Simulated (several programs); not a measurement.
What each method gives for SiO2 (2H monolayer)

A free-standing 2H monolayer of SiO2, relaxed with r2SCAN in the unnamed code, was computed with several methods. In-plane lattice: a = 2.599 Å, b = 2.599 Å, γ = 120.0°; thickness between the outer nuclei 2.14 Å. Around Si lie 6 O at 1.84 Å; around O lie 3 Si at 1.84 Å. No spin polarisation. The prototype was imposed, so other structures may be more stable.

```yaml
crystal:
  lattice:
    - [2.59897, 0.00000, 0.00000]
    - [-1.29949, 2.25077, 0.00000]
    - [0.00000, 0.00000, 28.12908]
  atoms:
    - { symbol: Si, position: [0.33333, 0.66667, 0.31995] }
    - { symbol: O, position: [0.66667, 0.33333, 0.35799] }
    - { symbol: O, position: [0.66667, 0.33333, 0.28191] }
```
Periodic in the plane only; c spans the vacuum.

Gaps and times are for a single point on this cell. Times are rough, from shared hosts (AMD EPYC 7R13 Processor; Arm Neoverse N1; NVIDIA H100 80GB HBM3), and each method has its own mesh and cell size. PM6 (MOPAC), PM7 (MOPAC), GFN1-xTB (tblite), GFN2-xTB (tblite) treat a cluster of cells at its zone centre, which samples few k points: where these miss a band edge, the gap comes out too large for that reason alone. Gaps from k meshes are read at a limited set of points (mesh, symmetry points, PBE's band edges), so each method's own least gap may be somewhat smaller. Force fields have no electrons; where one was fitted to this phase, its volume and modulus reflect the fit. xTB and the PM methods were fitted mostly to molecules, and can miss a solid's gap by electronvolts. Minimal bases can be far off for gaps. Times of the plane-wave ladder aren't listed, since it ran on unlike processors and cards. GLLB-SC's gap includes the derivative discontinuity. d marks a direct gap, i an indirect one (no mark: not told apart), a dash a value that wasn't computed or didn't pass its checks.

```json
{"method": "SiO.1997.vashishta (LAMMPS)", "kind": "force field", "gap (eV)": "–", "atoms computed": "3", "processor time": "–"}
{"method": "SiO.tersoff (LAMMPS)", "kind": "force field", "gap (eV)": "–", "atoms computed": "3", "processor time": "–"}
{"method": "GFN1-xTB (tblite)", "kind": "tight binding", "gap (eV)": "4.79", "atoms computed": "cluster", "processor time": "–"}
{"method": "PM6 (MOPAC)", "kind": "semi-empirical", "gap (eV)": "8.41", "atoms computed": "cluster", "processor time": "–"}
{"method": "GFN2-xTB (tblite)", "kind": "tight binding", "gap (eV)": "6.16", "atoms computed": "cluster", "processor time": "–"}
{"method": "PM7 (MOPAC)", "kind": "semi-empirical", "gap (eV)": "8.27", "atoms computed": "cluster", "processor time": "–"}
{"method": "light PBE (260 eV and a coarse mesh)", "kind": "light plane-wave", "gap (eV)": "3.45 i", "atoms computed": "3", "processor time": "2.9 s"}
{"method": "LDA", "kind": "semilocal", "gap (eV)": "3.45 i", "atoms computed": "3", "processor time": "–"}
{"method": "PBE/single zeta (GPAW)", "kind": "small basis", "gap (eV)": "2.04 i", "atoms computed": "3", "processor time": "–"}
{"method": "PBE", "kind": "semilocal", "gap (eV)": "3.51 i", "atoms computed": "3", "processor time": "–"}
{"method": "LC-ωPBE", "kind": "hybrid", "gap (eV)": "11.16 i", "atoms computed": "3", "processor time": "–"}
{"method": "HSE06", "kind": "hybrid", "gap (eV)": "5.34 i", "atoms computed": "3", "processor time": "–"}
{"method": "PBE0", "kind": "hybrid", "gap (eV)": "6.11 i", "atoms computed": "3", "processor time": "–"}
{"method": "GLLB-SC (GPAW)", "kind": "model potential", "gap (eV)": "6.16", "atoms computed": "3", "processor time": "–"}
{"method": "r2SCANh", "kind": "hybrid", "gap (eV)": "5.20 i", "atoms computed": "3", "processor time": "–"}
{"method": "r2SCAN", "kind": "semilocal", "gap (eV)": "4.27 i", "atoms computed": "3", "processor time": "–"}
```

Against HSE06 (5.34 eV) and with closed or daggered gaps left aside, the nearest gap at the points sampled is that of r2SCANh (-0.14 eV) and the farthest that of LC-ωPBE (+5.82 eV). HSE06 is only a yardstick of convenience: for gaps this wide it usually falls short of measured ones, so a larger value can be the better one.

Relaxed on its own, the cell leaves this structure with SiO.1997.vashishta (LAMMPS), SiO.tersoff (LAMMPS), so no volume is listed.
